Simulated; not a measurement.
Notes on LaAg

```
CELL_PARAMETERS angstrom
3.80666 0.00000 0.00000
0.00000 3.80666 0.00000
0.00000 0.00000 3.80666
ATOMIC_POSITIONS crystal
Ag 0.00000 0.00000 0.00000
La 0.50000 0.50000 0.50000
```

Method: PBE, no spin polarisation; PAW, plane waves to 420 eV, 9×9×9 Γ-centred mesh, gaussian occupations (width 0.2757 eV), atoms fixed.

What does the stress say?

The pressure is 1.0 GPa (compression positive), so with the atoms held at these fractions the cell would first expand.

Give the Bader charges.

Bader charges in e: La +1.19, Ag -1.19. In the mean La gives up most and Ag takes most.

Describe some of the short contacts.

Ag–La at 3.30 Å: least valence density 0.15 e/Å³ and ELF 0.17 there. Ag–Ag at 3.81 Å: least valence density 0.10 e/Å³ and ELF 0.34 there. La–La at 3.81 Å: least valence density 0.07 e/Å³ and ELF 0.05 there. Both are smooth PAW fields, read partly inside the augmentation spheres.

Is there a gap?

It is a metal, with about 2.1 states/eV a cell as the mean within 0.25 eV of the Fermi level, mostly La d (70 %).

Is it stable against the elements?

-0.27 eV an atom against the elements' usual phases (free molecules for gases, crystals otherwise, with no correction for O₂ or N₂), so it is bound against them; other compounds may still compete. Relaxing would lower it.

Origin: a known structure type with other elements, at an estimated volume, so it need not be a known compound. Caveats: wide smearing; f levels without a U or exact exchange are poorly placed.

Run time: the run behind this (2 atoms in its input) took 10 s of wall time on one thread (processor not recorded). The program was a development build.
